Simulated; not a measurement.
The elements of this relaxed trial crystal are hidden behind letters.

```
lattice vectors (Å)
   4.1551    0.0000    0.0000
   0.0000    8.4150    0.0000
   0.0000    0.0000    5.5540
fractional positions
X 0.0000 0.3044 0.9595
X 0.5000 0.0000 0.4760
X 0.0000 0.6956 0.9595
X 0.5000 0.5000 0.5835
Z 0.5000 0.2724 0.2518
Z 0.0000 0.0000 0.7621
Z 0.5000 0.7276 0.2518
Q 0.0000 0.5000 0.7559
```

Method: DFT PBE, scalar-relativistic, plane waves, PAW. Cutoff 420 eV, Γ-centred 8×4×6 mesh (8-atom cell), Gaussian smearing of 0.10 eV, no spin polarisation.

* Space group: Pmm2 (No. 25)
* Conventional cell: a = 4.155 Å, b = 8.415 Å, c = 5.554 Å
* Volume per atom: 24.27 Å³
* Density: 5.65 g/cm³
* Formation energy: −0.55 eV/atom
* Gap on the 8×4×6 mesh of the 8-atom cell: 0 eV (the bands overlap slightly)

Energies are uncorrected and count from the elements' standard states at the same level.

Question: X is a d-block element of period 4, Z is a p-block element of period 5 and Q is a p-block element of period 2. Which elements are they?

Answer: X = Zn, Z = Te, Q = O, so the formula is Zn4Te3O. Density times volume gives a mean mass of 5.65 × 24.27/1.6605 = 82.6 u per atom, and this set has 82.5 u. Zn on a site of symmetry m has 1 O at 2.00 Å and 3 Te at 2.65–2.79 Å; Te on a site of symmetry m has 4 Zn at 2.61–2.66 Å; O is surrounded by 2 Zn at 2.00 Å and 2 Zn at 2.29 Å; 3 more sites not described. Other sets within the hints have nearly the same mass, so mass alone doesn't settle it; this one was computed.

These runs have no spin–orbit coupling, which can matter for Te. The zero gap may come from the functional, which often closes small gaps. A later test with randomly moved atoms led to a structure 42 meV/atom lower, so this end is a saddle point or a shallow minimum. Another cell of the same search, in Pm, lies 42 meV/atom lower, so this cell isn't the stable form at this level.

Cost: 3 of the runs behind this (PBE cell relaxation; inputs of 8 atoms) needed 46 s to 4.6 min of wall time each, on one thread of Intel Xeon 6975P-C (Granite Rapids). Launch command: `dft run input.yaml --threads 1 --pin off --max-ram 2560MiB --backend cpu --events-out ev --progress --plain --runs-dir out`. The hosts were shared with other jobs. The program was a development build.
